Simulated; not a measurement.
A relaxation computed with an electronic-structure code, from input to last step.

```yaml
crystal:
  lattice:
    - [5.3004615343, 0.0, 0.0]
    - [0.0, 5.4618537926, 0.0]
    - [0.0, 0.0, 3.5676183404]
  atoms:
    - { symbol: Ga, position: [0.5, 0.5, 0.5] }
    - { symbol: Ga, position: [0.0, 0.0, 0.0] }
    - { symbol: Ag, position: [0.225, 0.825, 0.5] }
    - { symbol: Ag, position: [0.725, 0.675, 0.0] }
    - { symbol: Ag, position: [0.775, 0.175, 0.5] }
    - { symbol: Ag, position: [0.275, 0.325, 0.0] }
basis:
  ecutwfc: 420
kpoints:
  mp_grid: { grid: [4, 4, 6] }
hamiltonian:
  xc: pbe
scf:
  occupations: { method: gaussian, width: 0.1 }
  lower_state_search: "off"
output:
  forces: true
  stress: true
  eigenvalues: true
relax:
  adjacent_minimum: "off"
  f_tol: 0.04
  max_steps: 70
  cell: { stress_tol: 0.4 }
```

```bash
dft run input.yaml --threads 1 --pin off --max-ram 2560MiB --backend cpu --events-out ev --progress --plain --runs-dir out
```

The calculation used DFT PBE, scalar-relativistic, plane waves, PAW.

Of 13 frames 10 are shown, positions in Å and forces in eV/Å; the SCF threshold varies from step to step. Steps run on the plane waves of an earlier cell, with a Pulay correction in the pressure. The basis is chosen afresh for the last frame, the zero of the energies, and at times for earlier ones too; energy and pressure step there, also at an unchanged geometry. Here that happened at step 10 (-15 meV/atom, 1.5 GPa); the frames before carry an error of that size.

```xyz
6
Lattice="5.3005 0.0000 0.0000 0.0000 5.4619 0.0000 0.0000 0.0000 3.5676" Properties=species:S:1:pos:R:3:forces:R:3 pbc="T T T" step=1 free_energy_over_end_meV_per_atom=719.14 pressure_GPa=31.26
Ga    2.6502    2.7309    1.7838    0.0000    0.0000    0.0000
Ga    0.0000    0.0000    0.0000    0.0000    0.0000    0.0000
Ag    1.1926    4.5060    1.7838    0.4138    0.4474    0.0000
Ag    3.8428    3.6868    0.0000    0.4138   -0.4474    0.0000
Ag    4.1079    0.9558    1.7838   -0.4138   -0.4474    0.0000
Ag    1.4576    1.7751    0.0000   -0.4138    0.4474    0.0000
6
Lattice="5.5084 0.0000 0.0000 0.0000 5.6684 0.0000 0.0000 0.0000 3.7415" Properties=species:S:1:pos:R:3:forces:R:3 pbc="T T T" step=2 free_energy_over_end_meV_per_atom=409.52 pressure_GPa=12.95
Ga    2.7542    2.8342    1.8707    0.0000    0.0000    0.0000
Ga    0.0000    0.0000    0.0000    0.0000    0.0000    0.0000
Ag    1.2509    4.7036    1.8707    0.2229    0.3201    0.0000
Ag    4.0051    3.7990    0.0000    0.2229   -0.3201    0.0000
Ag    4.2576    0.9648    1.8707   -0.2229   -0.3201    0.0000
Ag    1.5033    1.8694    0.0000   -0.2229    0.3201    0.0000
6
Lattice="5.5804 0.0000 0.0000 0.0000 5.5792 0.0000 0.0000 0.0000 4.0835" Properties=species:S:1:pos:R:3:forces:R:3 pbc="T T T" step=4 free_energy_over_end_meV_per_atom=215.19 pressure_GPa=1.98
Ga    2.7902    2.7896    2.0418    0.0000    0.0000    0.0000
Ga    0.0000    0.0000    0.0000    0.0000    0.0000    0.0000
Ag    1.3809    4.8714    2.0418    0.1901    0.3258    0.0000
Ag    4.1711    3.4974    0.0000    0.1901   -0.3258    0.0000
Ag    4.1995    0.7078    2.0418   -0.1901   -0.3258    0.0000
Ag    1.4093    2.0818    0.0000   -0.1901    0.3258    0.0000
6
Lattice="5.6372 0.0000 0.0000 0.0000 5.4153 0.0000 0.0000 0.0000 4.2560" Properties=species:S:1:pos:R:3:forces:R:3 pbc="T T T" step=5 free_energy_over_end_meV_per_atom=159.29 pressure_GPa=-1.90
Ga    2.8186    2.7076    2.1280    0.0000    0.0000    0.0000
Ga    0.0000    0.0000    0.0000    0.0000    0.0000    0.0000
Ag    1.4769    4.9028    2.1280   -0.0816    0.2361    0.0000
Ag    4.2955    3.2201    0.0000   -0.0816   -0.2361    0.0000
Ag    4.1604    0.5124    2.1280    0.0816   -0.2361    0.0000
Ag    1.3418    2.1952    0.0000    0.0816    0.2361    0.0000
6
Lattice="5.8005 0.0000 0.0000 0.0000 5.1491 0.0000 0.0000 0.0000 4.2635" Properties=species:S:1:pos:R:3:forces:R:3 pbc="T T T" step=6 free_energy_over_end_meV_per_atom=121.57 pressure_GPa=-2.19
Ga    2.9002    2.5745    2.1318    0.0000    0.0000    0.0000
Ga    0.0000    0.0000    0.0000    0.0000    0.0000    0.0000
Ag    1.5484    4.7832    2.1318   -0.2489    0.2385    0.0000
Ag    4.4486    2.9404    0.0000   -0.2489   -0.2385    0.0000
Ag    4.2520    0.3659    2.1318    0.2489   -0.2385    0.0000
Ag    1.3518    2.2087    0.0000    0.2489    0.2385    0.0000
6
Lattice="6.1207 0.0000 0.0000 0.0000 4.6098 0.0000 0.0000 0.0000 4.2088" Properties=species:S:1:pos:R:3:forces:R:3 pbc="T T T" step=8 free_energy_over_end_meV_per_atom=32.48 pressure_GPa=-1.14
Ga    3.0603    2.3049    2.1044    0.0000    0.0000    0.0000
Ga    0.0000    0.0000    0.0000    0.0000    0.0000    0.0000
Ag    1.6268    4.5058    2.1044   -0.1511    0.2173    0.0000
Ag    4.6872    2.4089    0.0000   -0.1511   -0.2173    0.0000
Ag    4.4938    0.1040    2.1044    0.1511   -0.2173    0.0000
Ag    1.4335    2.2009    0.0000    0.1511    0.2173    0.0000
6
Lattice="6.1806 0.0000 0.0000 0.0000 4.5549 0.0000 0.0000 0.0000 4.1348" Properties=species:S:1:pos:R:3:forces:R:3 pbc="T T T" step=9 free_energy_over_end_meV_per_atom=21.53 pressure_GPa=0.22
Ga    3.0903    2.2774    2.0674    0.0000    0.0000    0.0000
Ga    0.0000    0.0000    0.0000    0.0000    0.0000    0.0000
Ag    1.6397    4.5486    2.0674   -0.0158    0.0140    0.0000
Ag    4.7300    2.2837    0.0000   -0.0158   -0.0140    0.0000
Ag    4.5409    0.0063    2.0674    0.0158   -0.0140    0.0000
Ag    1.4506    2.2712    0.0000    0.0158    0.0140    0.0000
6
Lattice="6.1806 0.0000 0.0000 0.0000 4.5549 0.0000 0.0000 0.0000 4.1348" Properties=species:S:1:pos:R:3:forces:R:3 pbc="T T T" step=10 free_energy_over_end_meV_per_atom=6.55 pressure_GPa=1.74
Ga    3.0903    2.2774    2.0674    0.0000    0.0000    0.0000
Ga    0.0000    0.0000    0.0000    0.0000    0.0000    0.0000
Ag    1.6397    4.5486    2.0674   -0.0352    0.0141    0.0000
Ag    4.7300    2.2837    0.0000   -0.0352   -0.0141    0.0000
Ag    4.5409    0.0063    2.0674    0.0352   -0.0141    0.0000
Ag    1.4506    2.2712    0.0000    0.0352    0.0141    0.0000
6
Lattice="6.2705 0.0000 0.0000 0.0000 4.4804 0.0000 0.0000 0.0000 4.2430" Properties=species:S:1:pos:R:3:forces:R:3 pbc="T T T" step=12 free_energy_over_end_meV_per_atom=0.14 pressure_GPa=-0.01
Ga    3.1353    2.2402    2.1215    0.0000    0.0000    0.0000
Ga    0.0000    0.0000    0.0000    0.0000    0.0000    0.0000
Ag    1.6212    4.4804    2.1215    0.0069    0.0001    0.0000
Ag    4.7564    2.2403    0.0000    0.0069   -0.0001    0.0000
Ag    4.6494    0.0000    2.1215   -0.0069   -0.0001    0.0000
Ag    1.5141    2.2402    0.0000   -0.0069    0.0001    0.0000
6
Lattice="6.2705 0.0000 0.0000 0.0000 4.4804 0.0000 0.0000 0.0000 4.2430" Properties=species:S:1:pos:R:3:forces:R:3 pbc="T T T" step=13 free_energy_over_end_meV_per_atom=0.00 pressure_GPa=-0.02
Ga    3.1353    2.2402    2.1215    0.0000    0.0000    0.0000
Ga    0.0000    0.0000    0.0000    0.0000    0.0000    0.0000
Ag    1.6212    4.4804    2.1215    0.0067    0.0001    0.0000
Ag    4.7564    2.2403    0.0000    0.0067   -0.0001    0.0000
Ag    4.6494    0.0000    2.1215   -0.0067   -0.0001    0.0000
Ag    1.5141    2.2402    0.0000   -0.0067    0.0001    0.0000
```

The start puts this composition into another compound's structure type, which needn't suit it. At the end the space group is Immm (tolerance 0.05 Å).

Time: 3.8 min on 1 thread of Arm Neoverse V2 (shared host), peak memory 0.5 GiB.

The k mesh is coarse.